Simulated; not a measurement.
A trial form of Y₂C₃

All numbers below come from DFT PBE, scalar-relativistic, plane waves, PAW. Cutoff 420 eV, Gaussian smearing, Γ-centred meshes. Cell and atoms relax first on a coarse mesh and then on a finer one. In between, the cell is made exact in the group found at 0.06 Å. In metals the finer mesh still leaves noise of several meV/atom or more. The steps can't lower the symmetry of their start. No spin polarisation in the relaxation; trial moments died out in a coarse test.

A trial structure of Y₂C₃ was built thus: random cell by space group and Wyckoff sites (P6/mmm, No. 191). Lengths were set from tabulated atomic sizes, so they are only a guess.

Space group P6/mmm (No. 191). a = 4.987 Å, b = 4.987 Å, c = 4.514 Å, α = 90.00°, β = 90.00°, γ = 120.00°
```csv
atom,site,symmetry,x,y,z
Y,2d,-6m2,0.3333,0.6667,0.5000
C,3f,mmm,0.5000,0.0000,0.0000
```

Formation energies are uncorrected and refer to the elements' standard structures at the same level.

Q: Which structure results?

A: The symmetry stays P6/mmm (No. 191). The volume per atom grows by 9.0 %, from 19.4 to 21.2 Å³. The shortest distance goes from 2.49 Å (C–C) to 2.46 Å (Y–C). The ratio c/a of the conventional cell changes by a factor of 0.68. The energy falls by about 0.66 eV/atom (the start's value is from the coarse mesh). Conventional cell: a = 5.837 Å, c = 3.592 Å. Around Y lie 6 C at 2.46 Å; C has 4 Y at 2.46 Å and 4 C at 2.92 Å.

```
CELL_PARAMETERS angstrom
5.83744 0.00000 0.00000
-2.91872 5.05538 0.00000
0.00000 0.00000 3.59208
ATOMIC_POSITIONS crystal
Y 0.33333 0.66667 0.50000
Y 0.66667 0.33333 0.50000
C 0.50000 0.00000 0.00000
C 0.00000 0.50000 0.00000
C 0.50000 0.50000 0.00000
```

Q: Give its energy and gap.

A: The energy over the elements is +1.30 eV/atom. The gap on the 6×6×10 mesh of the 5-atom cell is 0 eV (a metal).

The separate elements lie lower, so it is unstable against them.

The last run used Gaussian smearing of 0.10 eV. The reference form of C is held partly by dispersion forces, which this level lacks. Symmetry constrained the relaxation, so the result can be a saddle point. In all, the 4 runs took 57 s on 1 thread of Arm Neoverse V2 (shared host). Another cell of Y2C3 relaxed alike, in C2/m, lies 1.56 eV/atom lower, so this cell isn't the stable form at this level.
